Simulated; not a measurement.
System: ZnO (zinc blende type), 2 atoms in the cell.

```xyz
2
Lattice="0.0000 2.3100 2.3100 2.3100 0.0000 2.3100 2.3100 2.3100 0.0000" Properties=species:S:1:pos:R:3 pbc="T T T"
Zn    0.0000    0.0000    0.0000
O     1.1550    1.1550    1.1550
```

Level of theory: development build, HSE06, plane waves, PAW datasets (generated soft set 1).

Settings: cutoff 420 eV; exchange singularity: Wigner-Seitz; Fermi–Dirac smearing of 0.02 eV; no spin polarisation.

**Question.** How do gap, pressure and energy move with the Γ-centred k-mesh?

**Answer.** 
| mesh | gap on the mesh (eV) | pressure (GPa) | E − E(densest) (meV/atom) |
| --- | --- | --- | --- |
| 2³ | 2.347 | -1.35 | 358.2 |
| 3³ | 2.350 | -3.91 | 43.8 |
| 4³ | 2.323 | -4.32 | 7.1 |
| 6³ | 2.304 | -4.38 | 0.4 |
| 8³ | 2.301 | -4.38 | 0.0 |

This cubic structure is a model: it isn't the usual form of the substance at ambient conditions, and such phases are metastable or hypothetical.
